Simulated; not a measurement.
Computed with DFT PBE, scalar-relativistic, plane waves, PAW. All cells share a 420 eV cutoff and Γ-centred k meshes spaced at most about 0.3 Å⁻¹ (about 0.25 or finer for metals, 2π included). No spin polarisation.

Temperature and zero-point effects are left out.

Compare these two cells of Te4W, each relaxed at this level.

A.

```cif
data_structure
_symmetry_space_group_name_H-M 'P2_1/m'
_symmetry_Int_Tables_number 11
_cell_length_a 6.2243
_cell_length_b 3.5631
_cell_length_c 15.4393
_cell_angle_alpha 90.000
_cell_angle_beta 91.176
_cell_angle_gamma 90.000
_cell_volume 342.34
loop_
_atom_site_label
_atom_site_type_symbol
_atom_site_symmetry_multiplicity
_atom_site_Wyckoff_symbol
_atom_site_fract_x
_atom_site_fract_y
_atom_site_fract_z
_atom_site_occupancy
Te1 Te 2 e 0.08754 0.75000 0.13569 1
Te2 Te 2 e 0.41946 0.75000 0.90474 1
Te3 Te 2 e 0.30621 0.25000 0.39897 1
Te4 Te 2 e 0.67071 0.75000 0.39499 1
W1 W 2 e 0.17780 0.25000 0.00750 1
```

B.

```cif
data_structure
_symmetry_space_group_name_H-M 'P-1'
_symmetry_Int_Tables_number 2
_cell_length_a 6.5173
_cell_length_b 6.8783
_cell_length_c 6.9320
_cell_angle_alpha 97.557
_cell_angle_beta 92.243
_cell_angle_gamma 90.008
_cell_volume 307.81
loop_
_atom_site_label
_atom_site_type_symbol
_atom_site_symmetry_multiplicity
_atom_site_Wyckoff_symbol
_atom_site_fract_x
_atom_site_fract_y
_atom_site_fract_z
_atom_site_occupancy
Te1 Te 2 i 0.69504 0.48425 0.86703 1
Te2 Te 2 i 0.67568 0.01846 0.14788 1
Te3 Te 2 i 0.14476 0.03939 0.31781 1
Te4 Te 2 i 0.88315 0.53369 0.28919 1
W1 W 2 i 0.99986 0.21280 0.00049 1
```

**Question.** Which would you expect to be lower, and how large is the difference?

**Answer.** B is lower, by 71 meV/atom. A has space group P2_1/m (No. 11), 34.2 Å³/atom and no gap on its mesh; B has space group P-1 (No. 2), 30.8 Å³/atom and no gap. Counting Te atoms around W (those within 1.25 times the shortest such distance or 1.15 times the sum of covalent radii), A has W 6 and B has W 8. A holds Te–Te chains (shortest 2.89 Å); B holds Te–Te units of three or more atoms (shortest 2.99 Å). In A, Te on its first site has 3 W at 2.73 Å; Te on its second site has 3 W at 2.82–2.84 Å; W is surrounded by 6 Te at 2.73–2.84 Å and 2 W at 2.85 Å; 2 more sites not described. In B, around Te on its first site lie 2 W at 2.91–2.93 Å and 3 Te at 2.99–3.19 Å; Te on its second site has 2 W at 2.79–2.80 Å and 1 Te at 3.00 Å; around W lie 8 Te at 2.76–2.95 Å and 1 W at 2.93 Å; 2 more sites not described. Origin: A, invented; B, invented, then shaken at random and relaxed again.

Weakly bound directions are ill-defined at this level, which has no dispersion term (P2_1/m), and this can change margins and order among such cells. Spin–orbit coupling, which can matter for Te and W, is left out. Cells relaxed within their symmetry can be saddle points.
